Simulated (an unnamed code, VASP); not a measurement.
# One calculation of ZrSe2, two programs

Contents of INCAR:

```
SYSTEM = ZrSe2
PREC = Accurate
ENCUT = 520
EDIFF = 1E-7
ISMEAR = 0
SIGMA = 0.01
LREAL = .FALSE.
LASPH = .TRUE.
NELM = 100
ALGO = Fast
ISIF = 2
LWAVE = .FALSE.
LCHARG = .TRUE.
LDIPOL = .TRUE.
IDIPOL = 3
DIPOL = 0.5 0.5 0.292
GGA = PE
LELF = .TRUE.
LVHAR = .TRUE.
LVACPOTAV = .TRUE.
NBANDS = 19
```

File KPOINTS:

```
regular mesh
0
G
  12 12 1
  0 0 0
```

Contents of POSCAR:

```
ZrSe2
1.0
    3.8112988386      0.0000000000      0.0000000000
   -1.9056494193      3.3006816157      0.0000000000
    0.0000000000      0.0000000000     30.8140443112
Zr Se
1 2
Direct
    0.0000000000      0.0000000000      0.2920746108
    0.3333333333      0.6666666667      0.3427022535
    0.6666666667      0.3333333333      0.2414469682
```

Input for the unnamed code:

```yaml
crystal:
  lattice:
    - [3.8112988386, 0.0, 0.0]
    - [-1.9056494193, 3.3006816157, 0.0]
    - [0.0, 0.0, 30.8140443112]
  atoms:
    - { symbol: Zr, position: [0.0, 0.0, 0.2920746108] }
    - { symbol: Se, position: [0.3333333333, 0.6666666667, 0.3427022535] }
    - { symbol: Se, position: [0.6666666667, 0.3333333333, 0.2414469682] }
  periodic: [true, true, false]
kpoints:
  mp_grid: { grid: [12, 12, 1] }
hamiltonian:
  xc: pbe
scf:
  occupations: { method: fixed }
output:
  optics:
    e_range: [0, 12]
    de: 0.05
    sigma: 0.1
    bands: auto
    scissors: 0.76
```

Alike in both runs: task single point; functional PBE; k mesh 12 × 12 × 1; no spin polarisation.

|  | VASP | unnamed code |
| --- | --- | --- |
| version | VASP 6.6.1 | unnamed code |
| potentials or method | VASP PAW PBE potentials, release 64 (Zr_sv, Se) | plane waves, PAW |
| plane-wave cutoff (eV) | 520 | 420 |
| occupations | gaussian, width 0.01 eV | fixed |
| valence electrons in the cell | 24 | 44 |

```csv
,VASP,unnamed code,unnamed code less VASP
gap on the k mesh at the Fermi level (eV),0.58,0.58,+0.001
```

The two sets of potentials don't hold the same shells in valence.

Expect the measured gap to be larger: semilocal functionals such as PBE lack the derivative discontinuity.

How long it took:

- unnamed code: 27 s of wall time on 4 threads of an AMD EPYC 9B45 (Zen 5), started by `dft run input.yaml --threads 4 --pin off --max-ram 5529MiB --backend cpu --events-out ev --progress --plain --runs-dir out`.

Each run was timed once on a shared host, so it is rough. A run may also have computed things that aren't shown. The unnamed code was a development build. These times show the scale of the cost.
